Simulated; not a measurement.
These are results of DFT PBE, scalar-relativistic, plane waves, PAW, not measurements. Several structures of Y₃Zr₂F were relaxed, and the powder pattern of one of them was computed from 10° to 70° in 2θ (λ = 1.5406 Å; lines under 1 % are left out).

Cu Kα1 powder pattern (kinematic, no thermal factors).
| 2θ (°) | relative intensity |
| --- | --- |
| 13.03 | 100 |
| 15.70 | 27 |
| 20.46 | 4 |
| 26.24 | 5 |
| 27.37 | 7 |
| 30.43 | 2 |
| 30.72 | 33 |
| 31.71 | 79 |
| 34.41 | 57 |
| 38.28 | 18 |
| 41.61 | 8 |
| 42.37 | 4 |
| 43.04 | 23 |
| 48.38 | 1 |
| 48.99 | 15 |
| 50.53 | 16 |
| 51.77 | 1 |
| 53.99 | 2 |
| 55.87 | 6 |
| 56.48 | 15 |
| 58.24 | 12 |
| 59.01 | 1 |
| 59.54 | 17 |
| 63.31 | 2 |
| 63.99 | 8 |
| 64.39 | 7 |
| 65.68 | 7 |
| 66.24 | 9 |
| 67.84 | 8 |
| 69.14 | 2 |

Problem. Which structure gives it?
1.

```cif
data_structure
_symmetry_space_group_name_H-M 'R-3m:H'
_symmetry_Int_Tables_number 166
_cell_length_a 6.8482
_cell_length_b 6.8482
_cell_length_c 10.9739
_cell_angle_alpha 90.000
_cell_angle_beta 90.000
_cell_angle_gamma 120.000
_cell_volume 445.70
loop_
_atom_site_label
_atom_site_type_symbol
_atom_site_symmetry_multiplicity
_atom_site_Wyckoff_symbol
_atom_site_fract_x
_atom_site_fract_y
_atom_site_fract_z
_atom_site_occupancy
Y1 Y 9 d 0.83333 0.16667 0.16667 1
Zr1 Zr 6 c 0.33333 0.66667 0.27963 1
F1 F 3 a 0.00000 0.00000 0.00000 1
```

2.

```cif
data_structure
_symmetry_space_group_name_H-M 'P6/mmm'
_symmetry_Int_Tables_number 191
_cell_length_a 6.5114
_cell_length_b 6.5114
_cell_length_c 6.7874
_cell_angle_alpha 90.000
_cell_angle_beta 90.000
_cell_angle_gamma 120.000
_cell_volume 249.22
loop_
_atom_site_label
_atom_site_type_symbol
_atom_site_symmetry_multiplicity
_atom_site_Wyckoff_symbol
_atom_site_fract_x
_atom_site_fract_y
_atom_site_fract_z
_atom_site_occupancy
Y1 Y 3 f 0.50000 0.00000 0.00000 1
Zr1 Zr 2 e 0.00000 0.00000 0.19156 1
F1 F 1 b 0.00000 0.00000 0.50000 1
```

3.

```cif
data_structure
_symmetry_space_group_name_H-M 'I4/mmm'
_symmetry_Int_Tables_number 139
_cell_length_a 5.8091
_cell_length_b 5.8091
_cell_length_c 11.1077
_cell_angle_alpha 90.000
_cell_angle_beta 90.000
_cell_angle_gamma 90.000
_cell_volume 374.83
loop_
_atom_site_label
_atom_site_type_symbol
_atom_site_symmetry_multiplicity
_atom_site_Wyckoff_symbol
_atom_site_fract_x
_atom_site_fract_y
_atom_site_fract_z
_atom_site_occupancy
Y1 Y 4 e 0.50000 0.50000 0.18720 1
Y2 Y 2 a 0.00000 0.00000 0.00000 1
Zr1 Zr 4 d 0.00000 0.50000 0.25000 1
F1 F 2 b 0.50000 0.50000 0.00000 1
```

Solution. 2. Its strongest line, at 2θ = 13.03°, has d = λ/(2 sin θ) = 6.787 Å and is the (0 0 1) reflection of the conventional P6/mmm cell with a = 6.511 Å, c = 6.787 Å. The others have their strongest lines at 31.2° (1); 30.8° (3).

The cells needn't be stable.
